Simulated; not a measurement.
## Be started in the widest void in chalcopyrite ZnSiP2, 65 atoms, charge 0

Level of theory: DFT, PBEsol, PAW, plane waves.

Command:

```sh
dft run in.yaml --threads 8 --pin off --max-ram 118750MiB --runs-dir r --events-out ev --progress --plain --backend cuda --devices 0, --max-vram 170GiB
```

The input less its lattice and atoms:

```yaml
crystal:
  symmetry: { detect: false }
kpoints:
  mp_grid: { grid: [1, 1, 1], shift: [0.25, 0.25, 0.25] }
hamiltonian:
  xc: pbesol
scf:
  occupations: { method: fermi_dirac, width: 0.01 }
relax:
  f_tol: 0.03
  max_steps: 80
  escape_saddle: false
  adjacent_minimum: "off"
output:
  forces: true
  eigenvalues: true
  populations: true
```

Start:

```xyz
65
Lattice="10.7046 -0.0001 0.0000 -0.0001 10.7046 0.0000 0.0000 0.0000 10.4452" Properties=species:S:1:pos:R:3 pbc="T T T"
Zn    0.0007    0.0197   10.4143
Zn   10.6846    5.3302    0.0015
Zn    5.3666   10.6760    0.0056
Zn    5.3414    5.3477   10.4422
Zn    0.0172    2.7008    2.6339
Zn    0.0229    8.0416    2.6237
Zn    5.3231    2.6653    2.5804
Zn    5.3291    8.0396    2.5944
Zn    2.7054    0.0050    7.8435
Zn    2.7273    5.3579    7.8641
Zn    8.0179    0.0173    7.8287
Zn    8.0296    5.3629    7.8709
Zn    2.6800    2.6814    5.2409
Zn    2.7119    8.0412    5.1823
Zn    8.0410    2.6875    5.2408
Zn    8.0313    8.0392    5.2253
Si    0.0051   10.7012    5.1916
Si    0.0192    5.3232    5.2174
Si    5.3415   10.6934    5.2394
Si    5.3660    5.3559    5.2129
Si    2.6473    0.0139    2.5835
Si    2.6566    5.3603    2.6228
Si    8.0262    0.0009    2.6296
Si    8.0346    5.3477    2.6357
Si    2.6687    2.6765    0.0242
Si    2.6685    8.0033   10.4406
Si    8.0349    2.6813   10.4358
Si    8.0242    7.9977   10.4226
Si    0.0162    2.6406    7.8618
Si    0.0122    8.0457    7.8511
Si    5.3664    2.7075    7.8199
Si    5.3475    8.0646    7.8546
P     1.4336    1.3708    1.3098
P     1.4084    6.6866    1.3096
P     6.7263    1.3118    1.3090
P     6.7634    6.6788    1.2951
P     1.2526    1.3367    6.5306
P     1.2485    6.6991    6.5342
P     6.6263    1.3761    6.5351
P     6.5857    6.6460    6.5402
P     3.9427    4.0161    1.2974
P     3.9170    9.3701    1.2942
P     9.3101    3.9970    1.2994
P     9.2936    9.3745    1.3250
P     4.0246    1.2604    3.9194
P     4.0061    6.5767    3.9245
P     9.3308    1.2475    3.9123
P     9.3133    6.5976    3.9294
P     1.3316    4.0952    3.8851
P     1.3410    9.4423    3.9168
P     6.6751    4.0473    3.8988
P     6.6753    9.4377    3.9166
P     1.3640    3.9647    9.1366
P     1.3524    9.2405    9.1256
P     6.6924    3.8978    9.1691
P     6.6540    9.2995    9.1440
P     4.0858    4.0443    6.5086
P     4.0809    9.3989    6.5232
P     9.4616    4.0300    6.5330
P     9.4503    9.3814    6.4813
P     4.0004    1.4098    9.1313
P     3.9991    6.8012    9.1525
P     9.3693    1.3718    9.1478
P     9.3521    6.7401    9.1330
Be    8.0307    5.3448    5.3194
```

Steps:

```tsv
step	energy less the first (eV)	largest force component (eV/Å)
start	0.000	1.413
1	-0.499	0.506
2	-0.601	0.168
3	-0.610	0.038
4	-0.611	0.020
```

A structure on the way, about -0.50 eV from the start:

```
Zn Si P Be
1.0
    10.70463   -0.00005   -0.00001
    -0.00005   10.70463   -0.00001
    -0.00001   -0.00001   10.44518
Zn Si P Be
16 16 32 1
Direct
  0.99927 0.00131 0.99909
  0.99847 0.49849 0.99947
  0.50126 0.99780 0.00007
  0.49771 0.50028 0.99920
  0.00109 0.25118 0.25139
  0.00103 0.75279 0.24871
  0.49777 0.24861 0.24737
  0.49789 0.75217 0.24888
  0.25288 0.99923 0.75241
  0.25245 0.49903 0.75376
  0.74953 0.00108 0.74996
  0.75175 0.50163 0.75512
  0.25060 0.24892 0.50299
  0.25185 0.75213 0.49830
  0.75032 0.24878 0.50126
  0.75148 0.75190 0.49951
  0.00035 0.99940 0.50012
  0.00387 0.49910 0.50148
  0.49897 0.00037 0.50021
  0.49620 0.50106 0.50075
  0.24912 0.00123 0.24792
  0.24911 0.50046 0.25014
  0.74970 0.00115 0.25092
  0.75058 0.50122 0.24279
  0.25017 0.24890 0.00075
  0.24935 0.74816 0.00089
  0.74954 0.24857 0.99840
  0.74992 0.74962 0.99865
  0.00280 0.24331 0.75041
  0.00197 0.75054 0.75033
  0.50043 0.24995 0.75038
  0.49599 0.75301 0.75057
  0.13221 0.12628 0.12508
  0.13003 0.62455 0.12618
  0.63052 0.12354 0.12485
  0.62941 0.62673 0.12208
  0.12001 0.12132 0.62624
  0.11948 0.62541 0.62615
  0.61804 0.12570 0.62588
  0.61816 0.62128 0.62509
  0.36748 0.37538 0.12415
  0.36602 0.87541 0.12384
  0.86926 0.37206 0.12209
  0.86675 0.87609 0.12565
  0.37450 0.11805 0.37529
  0.37312 0.61807 0.37457
  0.87426 0.11686 0.37518
  0.87213 0.61403 0.37404
  0.12579 0.38136 0.37436
  0.12517 0.88313 0.37503
  0.62492 0.38384 0.37329
  0.62430 0.88227 0.37526
  0.12484 0.36677 0.87504
  0.12512 0.86549 0.87564
  0.62455 0.36653 0.87636
  0.62316 0.86763 0.87374
  0.38103 0.37531 0.62676
  0.38090 0.87822 0.62461
  0.88291 0.37637 0.62570
  0.88245 0.87512 0.62479
  0.37484 0.13098 0.87532
  0.37307 0.63452 0.87586
  0.87547 0.12943 0.87563
  0.87532 0.63308 0.87544
  0.75231 0.50087 0.50925
```

End:

```xyz
65
Lattice="10.7046 -0.0001 0.0000 -0.0001 10.7046 0.0000 0.0000 0.0000 10.4452" Properties=species:S:1:pos:R:3 pbc="T T T"
Zn    0.0071   10.6993    0.0248
Zn   10.7014    5.3412   10.4314
Zn    5.3359   10.6981   10.4446
Zn    5.3246    5.3609   10.4309
Zn    0.0124    2.6795    2.6233
Zn    0.0060    8.0678    2.5604
Zn    5.3311    2.6460    2.5912
Zn    5.3456    8.0336    2.6228
Zn    2.7019   10.6770    7.8667
Zn    2.6637    5.3422    7.8622
Zn    8.0275   10.6886    7.8372
Zn    8.0536    5.3425    7.9058
Zn    2.6769    2.6642    5.2485
Zn    2.6633    8.0440    5.2306
Zn    8.0337    2.6311    5.2350
Zn    8.0318    8.0690    5.2132
Si    0.0148    0.0035    5.2266
Si    0.0356    5.3573    5.2300
Si    5.3442    0.0103    5.2327
Si    5.2842    5.3722    5.2395
Si    2.6804    0.0093    2.6058
Si    2.6782    5.3578    2.6068
Si    8.0283    0.0219    2.6113
Si    8.0441    5.3689    2.4947
Si    2.6756    2.6754   10.4366
Si    2.6771    8.0125    0.0218
Si    8.0343    2.6456   10.4335
Si    8.0187    8.0415   10.4234
Si    0.0131    2.5851    7.8287
Si    0.0042    8.0334    7.8344
Si    5.3534    2.6818    7.8395
Si    5.3010    8.0384    7.8269
P     1.4157    1.3447    1.3096
P     1.3884    6.6797    1.3145
P     6.7639    1.3337    1.3038
P     6.7447    6.7133    1.2746
P     1.2994    1.2878    6.5500
P     1.2696    6.6971    6.5415
P     6.6133    1.3300    6.5441
P     6.6474    6.6446    6.5179
P     3.9334    4.0248    1.2984
P     3.9302    9.3619    1.3120
P     9.3041    3.9850    1.2731
P     9.2646    9.3742    1.2995
P     4.0058    1.2632    3.9296
P     3.9870    6.6369    3.9161
P     9.3760    1.2638    3.9197
P     9.3661    6.5832    3.8809
P     1.3628    4.0853    3.9280
P     1.3368    9.4480    3.9133
P     6.7044    4.1513    3.9199
P     6.6847    9.4604    3.9179
P     1.3139    3.9051    9.1285
P     1.3387    9.2768    9.1596
P     6.6851    3.9293    9.1604
P     6.6654    9.2877    9.1226
P     4.0679    4.0150    6.5555
P     4.0757    9.3781    6.5266
P     9.4419    4.0458    6.5303
P     9.4511    9.3659    6.5281
P     4.0183    1.4186    9.1420
P     3.9912    6.7813    9.1420
P     9.3677    1.3747    9.1533
P     9.3742    6.7850    9.1525
Be    8.0713    5.3923    5.2829
```

The calculation finished and met its thresholds.

Time: 4.7 s of wall time on one NVIDIA GB200 with 8 processor threads, on a host shared with other runs; peak host memory 1.9 GiB.

How much energy did the relaxation gain, and which atom moved most?

0.61 eV in 4 steps, from a start with small random displacements (neighbours that lie too close to an added atom are first pushed off); atom 24 (Si) moved 0.14 Å, the median atom 0.04 Å (drift of the whole cell removed).

The run had no spin, and a state with a moment may lie lower. The one k point has no symmetry partners, which can distort the end along one axis.
